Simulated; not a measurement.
## From the elastic tensor of Li3AlH6 to moduli and sound speeds

These are results of DFT PBE, scalar-relativistic, plane waves, PAW, not measurements. Plane waves to 420 eV; Γ-centred k mesh 6×6×6; fixed occupations. No spin polarisation.

Space group R3 (No. 146), trigonal, a = 4.779 Å, c = 12.879 Å. Li on its first site is surrounded by 6 H at 1.94–2.04 Å and 1 Al at 2.64 Å; Li on its second site has 3 H at 1.89 Å and 3 H at 2.01 Å; around Li on its third site lie 3 H at 1.88 Å and 3 H at 2.09 Å; Al is surrounded by 6 H at 1.74–1.77 Å and 4 Li at 2.64–2.79 Å; H on its first site has 1 Al at 1.77 Å, 2 Li at 1.88–1.89 Å and 1 Li at 2.04 Å; H on its second site is surrounded by 1 Al at 1.74 Å and 3 Li at 1.94–2.09 Å.

The structure comes from a generated guess, relaxed at this level; another structure or a mixture of phases may lie lower.

Relaxed-ion constants (GPa, on the Cartesian axes of the calculation):
```
82.2 23.4 11.8  4.9 -3.0  0.0
23.4 82.2 11.8 -4.9  3.0  0.0
11.8 11.8 75.2  0.0  0.0  0.0
 4.9 -4.9  0.0 24.6  0.0  3.0
-3.0  3.0  0.0  0.0 24.6  4.9
 0.0  0.0  0.0  3.0  4.9 29.4
```

Density 1.053 g/cm³; 10 atoms in 84.91 Å³.

With S = C⁻¹: B_V = (C11+C22+C33+2(C12+C13+C23))/9, G_V = (C11+C22+C33−C12−C13−C23+3(C44+C55+C66))/15, 1/B_R = S11+S22+S33+2(S12+S13+S23), 15/G_R = 4(S11+S22+S33−S12−S13−S23)+3(S44+S55+S66); Hill is their mean. Then v_l = √((B+4G/3)/ρ), v_t = √(G/ρ), v_m = [(2/v_t³+1/v_l³)/3]^(−1/3) and Θ = (ħ/k_B)·v_m·(6π²n/V)^(1/3) for n atoms in the volume V; E = 9BG/(3B+G), ν = (3B−2G)/(2(3B+G)) and A^U = 5G_V/G_R + B_V/B_R − 6.

* Bulk modulus, Voigt / Reuss / Hill: 37.1 / 36.7 / 36.9 GPa
* Shear modulus, Voigt / Reuss / Hill: 28.5 / 26.9 / 27.7 GPa
* Young's modulus: 67 GPa
* Poisson ratio: 0.199
* Pugh ratio B/G: 1.33 (under 1.75, the rule of thumb for brittle)
* Universal anisotropy index: 0.31
* Longitudinal and transverse sound speeds: 8375 and 5132 m/s
* Debye temperature from the mean sound speed: 827 K

The PBE elastic-constant run behind this (10 atoms in its input) took 14 min (wall time) on one thread of Arm Neoverse N1, with a peak memory of 0.46 GiB. Launch command: `dft run input.yaml --threads 1 --pin off --max-ram 2048MiB --backend cpu --events-out ev --progress --plain --runs-dir out`. The host was shared with other jobs. The program was a development build.
